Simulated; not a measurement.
# ScAl2As3 (P3m1) at 3 levels of theory

One geometry, relaxed with PBE; plane waves with PAW potentials, scalar-relativistic. No spin polarisation. Gaps are the least over mesh and band path; pressure is positive in compression, and isn't given for hybrids.

```yaml
crystal:
  lattice:
    - [3.99517, 0.00000, 0.00000]
    - [-1.99759, 3.45992, 0.00000]
    - [0.00000, 0.00000, 10.10221]
  atoms:
    - { symbol: Sc, position: [0.00000, 0.00000, 0.05988] }
    - { symbol: Al, position: [0.00000, 0.00000, 0.75228] }
    - { symbol: Al, position: [0.33333, 0.66667, 0.42377] }
    - { symbol: As, position: [0.66667, 0.33333, 0.85925] }
    - { symbol: As, position: [0.00000, 0.00000, 0.51071] }
    - { symbol: As, position: [0.33333, 0.66667, 0.18411] }
```

```csv
level,cutoff (eV),k mesh,gap (eV),pressure (GPa)
PBE,420,12×12×4,0.70,0.0
```

Question: What comes out on the same cell with r2SCAN, HSE06?

Answer:
```
 level  cutoff (eV)   k mesh  gap (eV)  pressure (GPa)
r2SCAN          500  12×12×4      1.00            -1.5
 HSE06          420    6×6×2      1.33               -
```

The structure comes from a proposed guess; another structure or a mixture of phases may lie lower.

Wall-clock times with 6 atoms in the input, where recorded: PBE cell relaxation (2 runs), 27 to 74 s each; PBE single point, 2.1 min; r2SCAN single point, 2.9 min; HSE06 single point, 16 min. They ran on one thread of Intel Xeon 6975P-C (Granite Rapids). This isn't a like-for-like benchmark. The hosts were shared, and the program was a development build.
